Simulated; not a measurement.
# LaSi (CrB type): equation of state

One table from this session's results is given with a row withheld; the runs are named, their logs left out.

Method: DFT PBEsol, scalar-relativistic, plane waves, PAW.

### Starting point

Symmetry: Cmcm, No. 63, orthorhombic system. The conventional cell has a = 4.500 Å, b = 11.165 Å, c = 3.939 Å, α = 90.00°, β = 90.00°, γ = 90.00°. Around La (site symmetry m2m) lie 7 Si at 3.10 to 3.25 Å. Around Si (site symmetry m2m) lie 2 Si at 2.48 Å and 7 La at 3.10 to 3.25 Å.

Structure file:

```cif
data_structure
_symmetry_space_group_name_H-M 'Cmcm'
_symmetry_Int_Tables_number 63
_cell_length_a 4.4996
_cell_length_b 11.1649
_cell_length_c 3.9394
_cell_angle_alpha 90.000
_cell_angle_beta 90.000
_cell_angle_gamma 90.000
_cell_volume 197.91
loop_
_atom_site_label
_atom_site_type_symbol
_atom_site_symmetry_multiplicity
_atom_site_Wyckoff_symbol
_atom_site_fract_x
_atom_site_fract_y
_atom_site_fract_z
_atom_site_occupancy
La1 La 4 c 0.00000 0.14166 0.75000 1
Si1 Si 4 c 0.00000 0.43247 0.75000 1
```

This cell comes from an earlier session at PBEsol: 24.738 Å³/atom at 0.00 GPa, on a 8×8×8 mesh.

Volume factors to run: 0.980, 1.020, 0.960, 1.040.

Set-up of the first run:

input.yaml reads:

```yaml
crystal:
  lattice:
    - [2.2346912375, -5.5449674616, 0.0]
    - [2.2346912375, 5.5449674616, 0.0]
    - [0.0, 0.0, 3.9130080469]
  atoms:
    - { symbol: La, position: [0.8583416835, 0.1416583165, 0.25] }
    - { symbol: La, position: [0.1416583165, 0.8583416835, 0.75] }
    - { symbol: Si, position: [0.5675316236, 0.4324683764, 0.25] }
    - { symbol: Si, position: [0.4324683764, 0.5675316236, 0.75] }
basis:
  ecutwfc: 420
  ecutrho_ratio: 4
kpoints:
  mp_grid: { grid: [8, 8, 8] }
hamiltonian:
  xc: pbesol
scf:
  occupations: { method: gaussian, width: 0.05 }
output:
  forces: true
  stress: true
  eigenvalues: true
relax:
  f_tol: 0.01
  max_steps: 40
  cell: { stress_tol: 0.1, fix: [volume] }
```

Among the steps run: Scaling the volume by 0.980; At 1.020 of the relaxed volume; Volume × 0.960; At 1.040 of the relaxed volume.

One table of the session follows, with a row left open; its other results are not shown here.

It belongs to the step «The fit». 

| volume (Å³/atom) | energy (meV/atom) | pressure (GPa) |
| --- | --- | --- |
| 23.749 | 8.95 | 3.07 |
| 24.244 | 2.08 | 1.44 |
| 24.738 | 0.00 | 0.00 |
| 25.233 | ? | ? |
| 25.728 | 7.78 | -2.48 |

**Question.** Estimate the row for volume (Å³/atom) = 25.233.

Worked estimate for «energy (meV/atom)». A straight line through the neighbours (24.738, 0.00) and (25.728, 7.78) gives 0.00 + (7.78 − 0.00) × (25.233 − 24.738) / (25.728 − 24.738) = 3.89; a parabola fitted to 3 rows on both sides gives 1.90.

**Answer.** energy (meV/atom): 2.02; pressure (GPa): -1.28. In «energy (meV/atom)» the line misses by +1.87 and the parabola by -0.12.

Wall times with 4 atoms in the input, where recorded: PBEsol single point, 28 s; PBEsol fixed-volume relaxation (4 runs), 29 to 33 s each. They ran on 4 threads (processor not recorded). This isn't a like-for-like benchmark. The program was a development build.
